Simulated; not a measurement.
**Al2O3 with an O vacancy: Gradients around a point defect**

Defect: an O vacancy, cell charge +2, 39 atoms; a supercell of Al2O3 (corundum type, R-3c) built from a diffraction structure from the COD, with the ions relaxed around the defect (PBE).

```
CELL_PARAMETERS angstrom
-4.76050 -2.74848 4.33187
4.76050 -2.74848 4.33187
0.00000 5.49695 4.33187
ATOMIC_POSITIONS crystal
Al 0.35132 0.35470 0.35428
Al 0.85858 0.85292 0.34086
Al 0.87078 0.34826 0.86249
Al 0.35195 0.85251 0.85402
Al 0.14708 0.14142 0.15914
Al 0.64530 0.64868 0.14572
Al 0.65174 0.12922 0.63751
Al 0.14749 0.64805 0.64598
Al 0.65853 0.67808 0.63506
Al 0.14419 0.14342 0.64220
Al 0.15087 0.64590 0.14962
Al 0.64443 0.14977 0.14710
Al 0.85658 0.85581 0.85780
Al 0.32192 0.34147 0.86494
Al 0.35410 0.84913 0.35038
Al 0.85023 0.35557 0.35290
O 0.09890 0.90110 0.75000
O 0.09545 0.40184 0.25220
O 0.59816 0.90455 0.24780
O 0.74820 0.59785 0.40243
O 0.25028 0.09529 0.40454
O 0.25075 0.59181 0.90223
O 0.74107 0.10915 0.89560
O 0.40819 0.74925 0.59777
O 0.89085 0.25893 0.60440
O 0.90471 0.74972 0.09546
O 0.40215 0.25180 0.09757
O 0.40355 0.59645 0.25000
O 0.89926 0.10074 0.25000
O 0.89574 0.59086 0.74977
O 0.40914 0.10426 0.75023
O 0.25318 0.40156 0.60431
O 0.76585 0.90379 0.59070
O 0.74341 0.40478 0.08927
O 0.25102 0.90147 0.09718
O 0.59522 0.25659 0.41073
O 0.09853 0.74898 0.40282
O 0.09621 0.23415 0.90930
O 0.59844 0.74682 0.89569
```

Atoms are numbered from 1 in the order listed; like atoms form one site, named after its first atom.

The vacancy sits at fractional position (0.5967, 0.4033, 0.7500).

Computed with an electronic-structure code: DFT, r2SCAN, plane waves and PAW, scalar-relativistic, 500 eV cutoff, Γ-centred 3×3×3 k-points, Fermi–Dirac smearing 0.01 eV, cell charge +2.

V_zz is the principal component of the electric field gradient with the largest magnitude, η = (V_xx − V_yy)/V_zz and C_Q = eQV_zz/h.

Moments used: Q(27Al) = 146.6 mb; Q(17O) = -25.58 mb.

The last gradient column comes from a run on the pure host: its own cell of 10 atoms at the same lattice, r2SCAN, 7×7×7 k-points, ions relaxed with PBE. Small differences can come from the two k-meshes.

(1) What gradients do the nuclei at and around the defect feel?

Results:

(1) The run is not spin-polarised.

```json
{"site": "Al9", "atoms alike": "2", "distance (Å)": "2.09", "to the next image (Å)": "5.18", "V_zz (10²¹ V/m²)": "3.30", "η": "0.18", "C_Q (MHz)": "11.7", "V_zz (η) in the pure host": "0.56 (0.00)"}
{"site": "Al3", "atoms alike": "2", "distance (Å)": "2.13", "to the next image (Å)": "5.12", "V_zz (10²¹ V/m²)": "2.26", "η": "0.14", "C_Q (MHz)": "8.00", "V_zz (η) in the pure host": "0.56 (0.00)"}
{"site": "O23", "atoms alike": "2", "distance (Å)": "2.41", "to the next image (Å)": "5.30", "V_zz (10²¹ V/m²)": "-5.07", "η": "0.56", "C_Q (MHz)": "3.14", "V_zz (η) in the pure host": "-3.86 (0.51)"}
{"site": "O30", "atoms alike": "2", "distance (Å)": "2.55", "to the next image (Å)": "4.98", "V_zz (10²¹ V/m²)": "-5.53", "η": "0.79", "C_Q (MHz)": "3.42", "V_zz (η) in the pure host": "-3.86 (0.51)"}
{"site": "O34", "atoms alike": "2", "distance (Å)": "2.66", "to the next image (Å)": "4.66", "V_zz (10²¹ V/m²)": "-3.67", "η": "0.71", "C_Q (MHz)": "2.27", "V_zz (η) in the pure host": "-3.86 (0.51)"}
{"site": "O32", "atoms alike": "2", "distance (Å)": "2.68", "to the next image (Å)": "4.63", "V_zz (10²¹ V/m²)": "-2.28", "η": "0.69", "C_Q (MHz)": "1.41", "V_zz (η) in the pure host": "-3.86 (0.51)"}
{"site": "O22", "atoms alike": "2", "distance (Å)": "2.84", "to the next image (Å)": "5.07", "V_zz (10²¹ V/m²)": "-3.03", "η": "0.82", "C_Q (MHz)": "1.87", "V_zz (η) in the pure host": "-3.86 (0.51)"}
{"site": "O20", "atoms alike": "2", "distance (Å)": "2.87", "to the next image (Å)": "5.07", "V_zz (10²¹ V/m²)": "-4.50", "η": "0.51", "C_Q (MHz)": "2.78", "V_zz (η) in the pure host": "-3.86 (0.51)"}
{"site": "Al12", "atoms alike": "2", "distance (Å)": "3.21", "to the next image (Å)": "4.68", "V_zz (10²¹ V/m²)": "1.19", "η": "0.60", "C_Q (MHz)": "4.20", "V_zz (η) in the pure host": "0.56 (0.00)"}
{"site": "Al2", "atoms alike": "2", "distance (Å)": "4.49", "to the next image (Å)": "5.12", "V_zz (10²¹ V/m²)": "-0.58", "η": "0.81", "C_Q (MHz)": "-2.04", "V_zz (η) in the pure host": "0.56 (0.00)"}
{"site": "O35", "atoms alike": "2", "distance (Å)": "4.80", "to the next image (Å)": "4.82", "V_zz (10²¹ V/m²)": "-3.78", "η": "0.75", "C_Q (MHz)": "2.34", "V_zz (η) in the pure host": "-3.86 (0.51)"}
```

The nearest sites are listed, then the nearest (where missing) and the farthest of each element: 11 of 21 sites, with |V_zz| up to 4.34 on the others.

Against the pure host, among the host's own atoms, the gradient tensor moves most on Al9 at 2.09 Å, by 3.46 along its most changed direction (V_zz from 0.56 to 3.30, now along another axis); on O35, the farthest listed (4.80 Å), it moves by 0.61. On Al9 and Al2 the largest value lies along another axis than in the host, so the two V_zz can't be compared directly.

The defect repeats with the cell of 39 atoms, so it feels its images. O35 lies about as near to a second image as to the first, so V_zz and η there (zeros too) aren't those beside a lone defect. A uniform background compensates the cell's charge. With these PAW files V_zz is typically within 2 to 3 % of all-electron values, but misses above 10 % occur on Al. The cell keeps the host's lattice, and with the defect in it the r2SCAN pressure is 6 GPa (in a charged cell this depends on the convention for the mean potential). At these positions the forces reach 0.3 eV/Å with r2SCAN.

Time and hardware: of two timed runs behind this (inputs of 10 to 39 atoms), the shorter needed 48 s of wall time and the longer 5.5 min, on one thread of Arm Neoverse N1. Launch command: `dft run input.yaml --threads 1 --pin off --max-ram 3072MiB --backend cpu --events-out ev --progress --plain --runs-dir out`. The machines were shared with other jobs. The program was a development build.
